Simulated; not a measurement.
A series in volume per atom on InAs

All results are calculated. Density functional stress and forces at fixed atoms, pressure and stress positive in compression, spin-unpolarised plane waves.

Cell of the first row (space group P6_3mc, No. 186):
```
CELL_PARAMETERS angstrom
4.13960 0.00000 0.00000
-2.06980 3.58500 0.00000
0.00000 0.00000 6.79600
ATOMIC_POSITIONS crystal
In 0.33333 0.66667 0.00049
In 0.66667 0.33333 0.50049
As 0.33333 0.66667 0.37451
As 0.66667 0.33333 0.87451
```

Settings of every row: periodic directions 3; functional r2SCAN; spin orbit yes; potentials PAW; wave cutoff 500 eV; k mesh 12x12x4; smearing width 0.02 eV.

Limits: the cell comes from a prototype or a list of computed structures and needn't be the stable phase.

| row | volume per atom (Å³) | pressure (GPa) |
| --- | --- | --- |
| 1 | 25.214 | 9.27 |
| 2 | 26.01 | 6.42 |
| 3 | 26.823 | 3.94 |
| 4 | 27.652 | 1.8 |
| 5 | 28.499 | -0.04 |
| 6 | 29.362 | -1.62 |
| 7 | 30.243 | ? |
| 8 | 31.141 | -4.15 |
| 9 | 32.057 | -5.13 |

Question: what pressure should row 7 give?

Worked fit of pressure. Take u = (V_r/V)^(2/3) − 1 with V_r = 28.075 Å³ an atom, which is twice the finite (Eulerian) strain; such expansions in the strain, on which the Birch-Murnaghan equation of state is built, carry the rest volume and the bulk modulus. The shown rows have u = 0.07428, 0.05225, 0.03088, 0.01017, -0.00994, -0.02944, -0.06676, -0.08463. Least squares give pressure = 0.844 + 91.64 × u + 272.5 × u² + 284 × u³ GPa; a parabola predicts inner rows, each left out in turn, worse (root mean square 0.035 against 0.0067 GPa). The rows lie off it by 0.00, 0.00, 0.00, 0.00, 0.00, 0.00, -0.01, 0.00. The pressure vanishes at u = -0.0095, or V = 28.48 Å³ an atom, and there the bulk modulus with atoms relaxed is B = −V dP/dV = (2/3)(1 + u) dP/du = 57.2 GPa. The withheld row has u = -0.04838, so the fit gives 0.844 + 91.64 × (-0.04838) + 272.5 × (-0.04838)² + 284 × (-0.04838)³ = -2.98 GPa.

The calculation gave -2.99 GPa. The fit lies 0.01 GPa (0.069 % of the column's range) above it, one unit of the last digit.

Cost: 9 timed runs behind this (inputs of 4 atoms) took 12 to 41 s of wall time each (median 22 s), on one NVIDIA H100 GPU, with 2 threads of AMD EPYC 7R13 (Zen 3). The hosts were shared, so the times are rough. The program was a development build.
